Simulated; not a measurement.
Level of theory: DFT PBE, scalar-relativistic, plane waves, PAW. All cells share a 420 eV cutoff and Γ-centred k meshes spaced at most about 0.3 Å⁻¹ (about 0.25 or finer for metals, 2π included). No spin polarisation.

These are static total energies at zero pressure.

Question: Order these relaxed structures of BeSeS3 by energy, lowest first, with the energy over the lowest of them.
A.

```cif
data_structure
_symmetry_space_group_name_H-M 'R3m:H'
_symmetry_Int_Tables_number 160
_cell_length_a 6.5994
_cell_length_b 6.5994
_cell_length_c 11.5948
_cell_angle_alpha 90.000
_cell_angle_beta 90.000
_cell_angle_gamma 120.000
_cell_volume 437.32
loop_
_atom_site_label
_atom_site_type_symbol
_atom_site_symmetry_multiplicity
_atom_site_Wyckoff_symbol
_atom_site_fract_x
_atom_site_fract_y
_atom_site_fract_z
_atom_site_occupancy
Be1 Be 3 a 0.33333 0.66667 0.49862 1
Se1 Se 3 a 0.33333 0.66667 0.19041 1
S1 S 9 b 0.99443 0.49722 0.09342 1
```

B.

```cif
data_structure
_symmetry_space_group_name_H-M 'Pm-3m'
_symmetry_Int_Tables_number 221
_cell_length_a 4.7401
_cell_length_b 4.7401
_cell_length_c 4.7401
_cell_angle_alpha 90.000
_cell_angle_beta 90.000
_cell_angle_gamma 90.000
_cell_volume 106.51
loop_
_atom_site_label
_atom_site_type_symbol
_atom_site_symmetry_multiplicity
_atom_site_Wyckoff_symbol
_atom_site_fract_x
_atom_site_fract_y
_atom_site_fract_z
_atom_site_occupancy
Be1 Be 1 b 0.50000 0.50000 0.50000 1
Se1 Se 1 a 0.00000 0.00000 0.00000 1
S1 S 3 d 0.00000 0.00000 0.50000 1
```

C.

```cif
data_structure
_symmetry_space_group_name_H-M 'Pm-3m'
_symmetry_Int_Tables_number 221
_cell_length_a 4.3328
_cell_length_b 4.3328
_cell_length_c 4.3328
_cell_angle_alpha 90.000
_cell_angle_beta 90.000
_cell_angle_gamma 90.000
_cell_volume 81.34
loop_
_atom_site_label
_atom_site_type_symbol
_atom_site_symmetry_multiplicity
_atom_site_Wyckoff_symbol
_atom_site_fract_x
_atom_site_fract_y
_atom_site_fract_z
_atom_site_occupancy
Be1 Be 1 b 0.50000 0.50000 0.50000 1
Se1 Se 1 a 0.00000 0.00000 0.00000 1
S1 S 3 c 0.50000 0.50000 0.00000 1
```

Answer: A (0 meV/atom), C (352 meV/atom), B (924 meV/atom). Forms: A R3m; C cubic perovskite type, Pm-3m; B cubic perovskite type, Pm-3m. Counting S atoms around Be and Se (those within 1.25 times the shortest such distance or 1.15 times the sum of covalent radii; the shortest distance is added where it is long for a bond): A has Be 3, Se 3; C has Be 6, Se 12 from 3.1 Å; B has Be 12 from 3.4 Å, Se 6. All come from invented guesses. The lowest form computed isn't among them: it has space group Amm2 (No. 38), 31.0 Å³/atom and lies 28 meV/atom below the best shown. Even the lowest of the cells shown lies +0.13 eV/atom against the elements.

Weakly bound directions are ill-defined at this level, which has no dispersion term (R3m), and this can change margins and order among such cells. Cells relaxed within their symmetry can be saddle points. Some types were kept out of the candidates beforehand, so the set may lack a known form.
